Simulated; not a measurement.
# Gd2SeO2 (Ce2O2S type): other levels of theory at one geometry

One table from this session's results is given with a row withheld; the runs are named, their logs left out.

Program: an electronic-structure code. Level of theory: DFT at several levels, plane waves, PAW. These are calculated values, not measurements.

3 further runs of the same task are left out: 2 that didn't finish, 1 set aside as unsound or not needed.

## Starting point

Symmetry: P-3m1, No. 164, trigonal system. The conventional cell has a = 3.903 Å, b = 3.903 Å, c = 6.911 Å, α = 90.00°, β = 90.00°, γ = 120.00°. Gd (site symmetry 3m) is surrounded by 4 O at 2.32 to 2.33 Å and 3 Se at 3.02 Å. Around O (site symmetry 3m) lie 4 Gd at 2.32 to 2.33 Å. Around Se (site symmetry -3m) lie 6 Gd at 3.02 Å.

Structure file:

```cif
data_structure
_symmetry_space_group_name_H-M 'P-3m1'
_symmetry_Int_Tables_number 164
_cell_length_a 3.9035
_cell_length_b 3.9035
_cell_length_c 6.9107
_cell_angle_alpha 90.000
_cell_angle_beta 90.000
_cell_angle_gamma 120.000
_cell_volume 91.19
loop_
_atom_site_label
_atom_site_type_symbol
_atom_site_symmetry_multiplicity
_atom_site_Wyckoff_symbol
_atom_site_fract_x
_atom_site_fract_y
_atom_site_fract_z
_atom_site_occupancy
Gd1 Gd 2 d 0.66667 0.33333 0.28993 1
O1 O 2 d 0.66667 0.33333 0.62545 1
Se1 Se 1 a 0.00000 0.00000 0.00000 1
```

An earlier run at PBE left this cell at 18.244 Å³/atom and 0.00 GPa (8×4×4 mesh), mesh gap 1.68 eV, moments in the atoms' spheres Gd 6.79, -6.79 μB. The large moments point both ways and cancel.

Levels to run: r²SCAN; PBEsol; LDA. Hardware: 4 threads of Arm Neoverse V1, shared host.

The first run:

Contents of input.yaml:

```yaml
crystal:
  lattice:
    - [3.9054972334, 0.0, 0.0]
    - [-3.9054972334, 6.7598152233, -0.0001513309]
    - [0.0, -0.0001546548, 6.9106628986]
  atoms:
    - { symbol: Gd, position: [0.3334986616, 0.3334986616, 0.289931168], spin: 7.0 }
    - { symbol: Gd, position: [0.6665013384, 0.1665013384, 0.710068832], spin: 7.0 }
    - { symbol: O, position: [0.3332282137, 0.3332282137, 0.6254521142] }
    - { symbol: O, position: [0.6667717863, 0.1667717863, 0.3745478858] }
    - { symbol: Se, position: [0.0, 1.0, 1.0] }
    - { symbol: Gd, position: [0.3334986616, 0.8334986616, 0.289931168], spin: -7.0 }
    - { symbol: Gd, position: [0.6665013384, 0.6665013384, 0.710068832], spin: -7.0 }
    - { symbol: O, position: [0.3332282137, 0.8332282137, 0.6254521142] }
    - { symbol: O, position: [0.6667717863, 0.6667717863, 0.3745478858] }
    - { symbol: Se, position: [0.0, 0.5, 1.0] }
basis:
  ecutwfc: 500
  ecutrho_ratio: 4
kpoints:
  mp_grid: { grid: [8, 4, 4] }
hamiltonian:
  xc: r2scan
scf:
  occupations: { method: gaussian, width: 0.05 }
output:
  forces: true
  stress: true
  eigenvalues: true
  populations: true
  hubbard: { sites: [{ species: Gd, l: f }] }
  write_density: true
  write_potential: true
  elf: true
  volumetric_format: npy
magnetization:
  spin_polarized: true
```

Run with:

```
> dft run input.yaml --threads 4 --pin off --max-ram 8192MiB --backend cpu --events-out ev --progress --plain --runs-dir out
```

Steps of the session up to this table: r²SCAN; PBEsol; LDA.

One of the session's tables, all rows but one given; the rest of the session is left out.

| level | gap on the mesh (eV) | pressure (GPa) | largest spin moment (μB) |
| --- | --- | --- | --- |
| PBE | 1.68 | 0.0 | 6.79 |
| LDA | 1.49 | -8.0 | 6.78 |
| PBEsol | 1.61 | -4.6 | 6.79 |
| r²SCAN | ? | ? | ? |

Q: Estimate the row for r²SCAN from the others.

The run gave: gap on the mesh (eV): 2.49; pressure (GPa): -1.4; largest spin moment (μB): 6.87. In the column «gap on the mesh (eV)» it is the highest.

The pressure runs from -8.0 GPa (LDA) to 0.0 GPa (PBE); a negative pressure means that level wants a smaller cell, a positive one a larger cell. The gap is widest with r²SCAN (2.49 eV) and narrowest with LDA (1.49 eV). Total energies of different levels have different zeros and can't be compared.

Caveats from the session: Warnings in the runs' records: stability check not made.

Cost: 4 timed runs behind this (inputs of 10 atoms) needed 44 s to 3.2 min of wall time each, on 4 threads of Arm Neoverse V1. Among them: LDA single point, 44 s; PBEsol single point, 44 s; r2SCAN single point, 81 s. Each time covers all that its run computed. The machines were shared, so the times are rough. The program was a development build.
